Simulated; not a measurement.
From three elastic constants to directional properties of YSb

These are results of DFT PBE+D3(BJ), scalar-relativistic, plane waves, PAW, not measurements. Cutoff 420 eV, 12×12×12 k-points (Γ-centred), Fermi-Dirac smearing of 0.15 eV. No spin polarisation.

The cell is fixed (symmetry leaves no force on the atoms) and stands under -0.1 GPa:
```xyz
2
Lattice="0.0000 3.0642 3.0642 3.0642 0.0000 3.0642 3.0642 3.0642 0.0000" Properties=species:S:1:pos:R:3 pbc="T T T"
Y     0.0000    0.0000    0.0000
Sb    3.0642    3.0642    3.0642
```

The cell is the ideal cubic rocksalt prototype; whether it is the stable structure of this composition wasn't checked. In a metal, frequencies and elastic constants depend on the k mesh and the smearing, soft modes and shear constants most.

With ions relaxed, on the cubic axes: C11 = 164.1, C12 = 14.8, C44 = 22.5 GPa. The density is 6.079 g/cm³.

Problem. Is the crystal stable against strain, and how anisotropic is it?

Solution. Born's conditions hold: C11 + 2C12 = 193.6, C11 − C12 = 149.3 and C44 = 22.5 GPa are all positive. B = (C11 + 2C12)/3 = 64.5 GPa. The two shear moduli are C44 and C′ = (C11 − C12)/2 = 74.7 GPa, so Zener's ratio is A = C44/C′ = 0.30: the shear C44 is the soft one, as in NaCl, KCl, the halide perovskites and the bcc metals V, Nb, Cr and Mo. The Cauchy pressure C12 − C44 is -7.7 GPa; it would vanish for pair forces between atoms on inversion centres at zero pressure, and a negative value is usual with directional bonding, though many-body forces give one in some ionic oxides too.

Problem. Give the sound speeds along the three symmetry directions.

Solution. The Christoffel equation gives ρv² for each branch:
| direction | branch | ρv² | GPa | v (m/s) |
| --- | --- | --- | --- | --- |
| [100] | L | C11 | 164.1 | 5195 |
| [100] | T (×2) | C44 | 22.5 | 1922 |
| [110] | L | (C11 + C12 + 2C44)/2 | 111.9 | 4290 |
| [110] | T, u ∥ [001] | C44 | 22.5 | 1922 |
| [110] | T, u ∥ [1-10] | (C11 − C12)/2 | 74.7 | 3504 |
| [111] | L | (C11 + 2C12 + 4C44)/3 | 94.5 | 3942 |
| [111] | T (×2) | (C11 − C12 + C44)/3 | 57.3 | 3069 |

Problem. How does Young's modulus depend on direction?

Solution. Inverting gives S11 = 6.187, S12 = -0.511, S44 = 44.524 TPa⁻¹. Along a unit vector (l, m, n), 1/E = S11 − 2(S11 − S12 − S44/2)(l²m² + m²n² + n²l²), where the last bracket is 0, 1/4 and 1/3 for [100], [110] and [111]: E = 162, 72 and 60 GPa. With A < 1 the cube edge is stiffest. For a film on (001), the biaxial modulus is C11 + C12 − 2C12²/C11 = 176 GPa and the normal strain is −2C12/C11 = -0.18 times the in-plane one.

Cost: 2 runs of about 4.8 core-minutes in all, on Intel Xeon Processor @ 2.50GHz (Skylake/Cascade Lake) (shared hosts).